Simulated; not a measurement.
**Calculated ⁷⁹Br NMR of the central transition for Cs4PbBr6**

Cell: a refined structure from the COD whose atoms were relaxed with PBE, the cell held.

Space group R-3c:H (No. 167); a = 13.7222, c = 17.2990 Å, γ = 120.00°.

| site | Wyckoff | site symmetry | x | y | z |
| --- | --- | --- | --- | --- | --- |
| Cs1 | 18e | .2 | 0.0429 | 0.3333 | 0.5833 |
| Cs7 | 6a | 32 | 0.0000 | 0.0000 | 0.2500 |
| Pb | 6b | -3. | 0.0000 | 0.0000 | 0.0000 |
| Br | 36f | 1 | 0.3632 | 0.5023 | 0.5643 |

One atom of each set is listed; the run and its k-mesh use a cell of 22 atoms with edges of 9.80, 9.80, 9.80 Å.

Method: Kohn–Sham DFT, PBE, plane waves and PAW, scalar-relativistic, 420 eV cutoff, Γ-centred 2×2×2 k-points, fixed occupations.

⁷⁹Br has I = 3/2 and Q = 308.7 mb (Pyykkö 2018); at 28.2 T its Larmor frequency is ν₀ = 301.9 MHz. Only the quadrupole interaction is simulated: positions count from each site's isotropic chemical shift, and shift anisotropy, dipolar and J coupling are left out.

Simulated pattern of one Br site (static powder, Gaussian broadening 100 kHz):

| offset (kHz) | height |
| --- | --- |
| -2394.5 | 0 |
| -2272.7 | 3 |
| -2150.8 | 38 |
| -2029.0 | 55 |
| -1907.2 | 60 |
| -1785.4 | 67 |
| -1663.6 | 82 |
| -1541.7 | 100 |
| -1419.9 | 76 |
| -1298.1 | 64 |
| -1176.3 | 58 |
| -1054.5 | 54 |
| -932.6 | 51 |
| -810.8 | 49 |
| -689.0 | 47 |
| -567.2 | 46 |
| -445.4 | 45 |
| -323.5 | 45 |
| -201.7 | 45 |
| -79.9 | 45 |
| 41.9 | 38 |
| 163.7 | 36 |
| 285.6 | 38 |
| 407.4 | 41 |
| 529.2 | 45 |
| 651.0 | 51 |
| 772.8 | 62 |
| 894.7 | 92 |
| 1016.5 | 78 |
| 1138.3 | 42 |
| 1260.1 | 3 |
| 1381.9 | 0 |

Problem. Which |C_Q| and η does the pattern imply?

Solution. The pattern spans 3361 kHz before broadening and its centre of gravity is at -567 kHz, which fixes P_Q; the places of the horns and steps fix η. That gives P_Q = 82.7 MHz, |C_Q| = 82.3 MHz and η = 0.17. The sign of C_Q can't be read from the pattern.

At Br V_zz points along its bond to Pb (within 3°).

Without spin–orbit coupling the gradients at and beside Pb can be off by some per cent, at some sites by more.

Timing: the run behind this (22 atoms in its input) took 3.2 min (wall time) on one thread of Intel Xeon 6975P-C (Granite Rapids), with a peak memory of 1.6 GiB. Launch command: `dft run input.yaml --threads 1 --pin off --max-ram 3072MiB --backend cpu --events-out ev --progress --plain --runs-dir out`. The host was shared with other jobs. The program was a development build.
